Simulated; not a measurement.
All numbers below come from DFT PBE, scalar-relativistic, plane waves, PAW, and for the lanthanide a 4f-in-core norm-conserving potential. All cells share a 690 eV cutoff and Γ-centred k meshes spaced at most about 0.3 Å⁻¹ (about 0.25 or finer for metals, 2π included). No spin polarisation.

These are static total energies at zero pressure.

Compare these two cells of HoNb2As3, each relaxed at this level.

A.

```xyz
6
Lattice="5.9766 0.0000 0.0000 -2.9883 5.1759 0.0000 0.0000 0.0000 3.9697" Properties=species:S:1:pos:R:3 pbc="T T T"
Ho    0.0000    0.0000    0.0000
Nb    2.9883    1.7253    0.0000
Nb    0.0000    3.4506    0.0000
As   -1.4942    2.5879    1.9849
As    1.4942    2.5879    1.9849
As    2.9883    0.0000    1.9849
```

B.

```xyz
6
Lattice="3.6580 0.0000 0.0000 0.0000 3.6580 0.0000 0.0000 0.0000 9.1283" Properties=species:S:1:pos:R:3 pbc="T T T"
Ho    0.0000    0.0000    0.0000
Nb    1.8290    1.8290    7.0226
Nb    1.8290    1.8290    2.1057
As    0.0000    0.0000    6.2132
As    0.0000    0.0000    2.9151
As    1.8290    1.8290    4.5641
```

Question: Which is lower in energy, and by how much?

Answer: They are level within the accuracy (under 1 meV/atom apart). A has space group P6/mmm (No. 191), 20.5 Å³/atom and no gap on its mesh; B has space group P4/mmm (No. 123), 20.4 Å³/atom and no gap. Counting As atoms around Ho and Nb (those within 1.25 times the shortest such distance or 1.15 times the sum of covalent radii, 1.27 where that leaves under three; a plus sign parts nearer from farther groups), A has Ho 12, Nb 6 and B has Ho 2, Nb 1+4. Both come from invented guesses.

For metals, differences of a few meV/atom aren't resolved. Cells relaxed within their symmetry can be saddle points.

The lanthanide is trivalent by construction, without f bands, f moments or other valences.
